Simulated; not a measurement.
## What a trial cell of Zn₃C₂ relaxes into

Level of theory: DFT PBE, scalar-relativistic, plane waves, PAW. Cutoff 420 eV, Γ-centred k mesh, Gaussian smearing, no spin polarisation in the final step.

Zn₃C₂ was placed on the A-type sesquioxide structure type (P-3m1, No. 164), with C in place of La, Zn in place of O, at a guessed volume.

```xyz
5
Lattice="3.4657 0.0000 0.0000 -1.7328 3.0014 0.0000 0.0000 0.0000 5.3920" Properties=species:S:1:pos:R:3 pbc="T T T"
Zn    0.0000    0.0000    0.0000
Zn    0.0000    2.0009    3.4779
Zn    1.7328    1.0005    1.9142
C     0.0000    2.0009    1.3210
C     1.7328    1.0005    4.0710
```

Cell and atoms relax at zero pressure; the relaxation can't lower the symmetry of the start. After a coarse first stage the cell is made exact in the group found at 0.06 Å.

The zero of energy is the elements' standard structures at the same level; no fitted shifts are applied.

Problem. Describe the relaxed structure.

Solution. It keeps P-3m1 (No. 164). The result has the A-type sesquioxide structure. Conventional cell: a = 3.531 Å, c = 5.381 Å. Zn on Wyckoff site a (1 atom of the primitive cell) has 6 C at 2.44 Å and 6 Zn at 2.72 Å; Zn on Wyckoff site d (2 atoms of the primitive cell) has 3 C at 2.09 Å and 1 C at 2.24 Å; C is coordinated by 3 Zn at 2.09 Å, 1 Zn at 2.24 Å and 3 Zn at 2.44 Å.

```xyz
5
Lattice="3.5312 0.0000 0.0000 -1.7656 3.0581 0.0000 0.0000 0.0000 5.3810" Properties=species:S:1:pos:R:3 pbc="T T T"
Zn    0.0000    0.0000    0.0000
Zn    0.0000    2.0388    3.5835
Zn    1.7656    1.0194    1.7975
C     0.0000    2.0388    1.3460
C     1.7656    1.0194    4.0351
```

Problem. What are its volume, energy, density and gap?

Solution. The volume per atom is 11.62 Å³, the density is 6.29 g/cm³ and the energy over the elements is 1.10 eV/atom. The gap on the 12×12×8 mesh is 0 eV (a metal).

The final run used a 12×12×8 mesh on its 5-atom cell and 0.10 eV smearing. The k mesh leaves about 4 meV/atom of noise in metals. A structure relaxed within its symmetry needn't be a true minimum.

Cost: 5 timed runs behind this (inputs of 2 to 5 atoms) took 2.5 to 95 s of wall time each (median 10 s), on one thread (processor not recorded). Among them: PBE single point, 2.7 s; PBE cell relaxation (2 runs), 16 to 95 s each. The times give a sense of scale, and aren't a controlled comparison. The program was a development build.
